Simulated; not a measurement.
The elements of this relaxed trial crystal are hidden behind letters.

```
lattice vectors (Å)
   4.2855    0.0000    0.0000
   0.0000    4.2855    0.0000
   0.0000    0.0000   21.7602
fractional positions
X 0.5000 0.5000 0.0000
X 0.0000 0.0000 0.0000
X 0.5000 0.0000 0.2818
X 0.5000 0.0000 0.5659
X 0.5000 0.0000 0.8510
X 0.0000 0.5000 0.1490
X 0.0000 0.5000 0.4341
X 0.0000 0.5000 0.7182
Z 0.5000 0.0000 0.4356
Z 0.5000 0.0000 0.1526
Z 0.5000 0.0000 0.7202
Z 0.0000 0.5000 0.2798
Z 0.0000 0.5000 0.5644
Z 0.0000 0.5000 0.8474
```

Level of theory: DFT PBE, scalar-relativistic, plane waves, PAW. Cutoff 420 eV, Γ-centred 8×8×2 mesh (14-atom cell), Gaussian smearing of 0.10 eV, no spin polarisation.

- Space group: P4/nmm (No. 129)
- Conventional cell: a = 4.285 Å, c = 21.760 Å
- Volume per atom: 28.55 Å³
- Density: 5.91 g/cm³
- Formation energy: −0.30 eV/atom
- Gap on the 8×8×2 mesh of the 14-atom cell: 0 eV (a metal)

Energies are uncorrected and count from the elements' standard states at the same level.

Problem. X is a p-block element of period 5 and Z is a p-block element of period 4. Which elements are they?

Solution. X = Sn, Z = Se, so the formula is Sn4Se3. Density times volume gives a mean mass of 5.91 × 28.55/1.6605 = 101.6 u per atom, and this set has 101.7 u. Around Sn on a site of symmetry -4m2 lie 4 Sn at 3.03 Å; Sn on a site of symmetry 4mm has 1 Se at 2.81 Å, 4 Se at 3.03 Å and 1 Se at 3.35 Å; around Se on its first site lie 1 Sn at 2.84 Å, 4 Sn at 3.03 Å and 1 Sn at 3.35 Å; 4 more sites not described. Other sets within the hints have nearly the same mass, so mass alone doesn't settle it; this one was computed.

A structure relaxed within its symmetry needn't be a true minimum.

Of two of the runs behind this (PBE cell relaxation; inputs of 14 atoms), the shorter needed 5.6 min of wall time and the longer 24 min, on one thread of Intel Xeon at 2.5 GHz (Skylake/Cascade Lake). Launch command: `dft run input.yaml --threads 1 --pin off --max-ram 2560MiB --backend cpu --events-out ev --progress --plain --runs-dir out`. The hosts were shared, and the program was a development build.
